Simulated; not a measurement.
# Relaxing nickel (simple cubic)

Level of theory: DFT, PBEsol, plane waves (420 eV) with PAW, scalar-relativistic. (PAW data from PBE, frozen cores regenerated.)

k-point mesh 12×12×12, Fermi-Dirac smearing 0.05 eV, starting moments 0.80, -0.80 μB. Cell and atoms relax.

Starting structure:

```yaml
crystal:
  lattice:
    - [0.0, 2.2775907947, 2.2775907947]
    - [2.2775907947, 0.0, 2.2775907947]
    - [2.2775907947, 2.2775907947, 0.0]
  atoms:
    - { symbol: Ni, position: [0.0, 0.0, 0.0], spin: 0.8 }
    - { symbol: Ni, position: [0.5, 0.5, 0.5], spin: -0.8 }
hamiltonian:
  xc: pbesol
  pseudopotentials:
    kind: paw
    paw:
      Ni: "pseudopotentials/Ni.paw"
basis:
  ecutwfc: 420
  fft_grid_basis: typed
kpoints:
  mp_grid: { grid: [12, 12, 12], shift: [0, 0, 0] }
magnetization:
  spin_polarized: true
scf:
  occupations: { method: fermi_dirac, width: 0.05 }
relax:
  max_steps: 60
  f_tol: 0.01
  cell: {}
```

Task: What cell does the relaxation end in?

Result: Pm-3m with a = 2.285 Å; 11.93 Å³ per atom against 11.81 at the start (1.0 %).

Task: How much energy does the relaxation gain?

Result: 0.6 meV per atom.

Task: Which magnetic state does it end in?

Result: non-magnetic.

Cost: the PBEsol relaxation behind this (2 atoms in its input) took 5.8 s on 2 threads (processor not recorded). The program was a development build.
